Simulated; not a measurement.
Computed with an electronic-structure code, DFT PBE, scalar-relativistic, plane waves, PAW. Settings: cutoff 420 eV, Γ-centred meshes spaced at most about 0.3 Å⁻¹, and about 0.25 Å⁻¹ or finer for metals (2π included), Gaussian smearing. No spin polarisation.

All energies are static (0 K, no zero-point motion).

Two forms of Bi2Pd3Br were relaxed alike.

A.

```yaml
crystal:
  lattice:
    - [3.70622, 0.00000, 0.00000]
    - [-1.85311, 3.20968, 0.00000]
    - [0.00000, 0.00000, 11.33294]
  atoms:
    - { symbol: Bi, position: [0.33333, 0.66667, 0.67534] }
    - { symbol: Bi, position: [0.66667, 0.33333, 0.32466] }
    - { symbol: Pd, position: [0.00000, 0.00000, 0.50000] }
    - { symbol: Pd, position: [0.33333, 0.66667, 0.16862] }
    - { symbol: Pd, position: [0.66667, 0.33333, 0.83138] }
    - { symbol: Br, position: [0.00000, 0.00000, 0.00000] }
```

B.

```yaml
crystal:
  lattice:
    - [3.69236, 0.00000, 0.00000]
    - [0.00000, 3.69236, 0.00000]
    - [0.00000, 0.00000, 10.69152]
  atoms:
    - { symbol: Bi, position: [0.50000, 0.50000, 0.65787] }
    - { symbol: Bi, position: [0.50000, 0.50000, 0.34213] }
    - { symbol: Pd, position: [0.00000, 0.00000, 0.50000] }
    - { symbol: Pd, position: [0.00000, 0.00000, 0.23319] }
    - { symbol: Pd, position: [0.00000, 0.00000, 0.76681] }
    - { symbol: Br, position: [0.00000, 0.00000, 0.00000] }
```

Question: Which is lower in energy, and by how much?

Answer: B is lower, by 25 meV/atom. A has space group P-3m1 (No. 164), 22.5 Å³/atom and no gap on its mesh; B has space group P4/mmm (No. 123), 24.3 Å³/atom and no gap. Counting Bi or Pd atoms around Br (for each partner element, those within 1.25 times its shortest distance or 1.15 times the sum of covalent radii, where it is the nearest in units of that sum or under 1.3), A has Br 6 and B has Br 2. The lower one is the more open, so pressure narrows the difference. In A, Bi is surrounded by 6 Pd at 2.78–2.92 Å; around Pd on a site of symmetry -3m lie 6 Bi at 2.92 Å; around Br lie 6 Pd at 2.87 Å; 1 more site not described. In B, Bi has 4 Pd at 2.86 Å, 4 Pd at 3.11 Å, 1 Bi at 3.38 Å and 4 Bi at 3.69 Å; Pd on a site of symmetry 4/mmm has 2 Pd at 2.85 Å, 8 Bi at 3.11 Å and 4 Pd at 3.69 Å; around Br lie 2 Pd at 2.49 Å; 1 more site not described. Both come from invented guesses. The lowest form computed isn't among them: it has space group Cm (No. 8), 23.5 Å³/atom and lies 40 meV/atom below the best shown.

For metals, differences of a few meV/atom aren't resolved. Spin–orbit coupling, which can matter for Bi, is left out. A magnetic state wasn't ruled out in cells without spin, among them P-3m1, P4/mmm. Cells relaxed within their symmetry can be saddle points. Some candidate types were left out of the draw beforehand, so a known form may be missing.
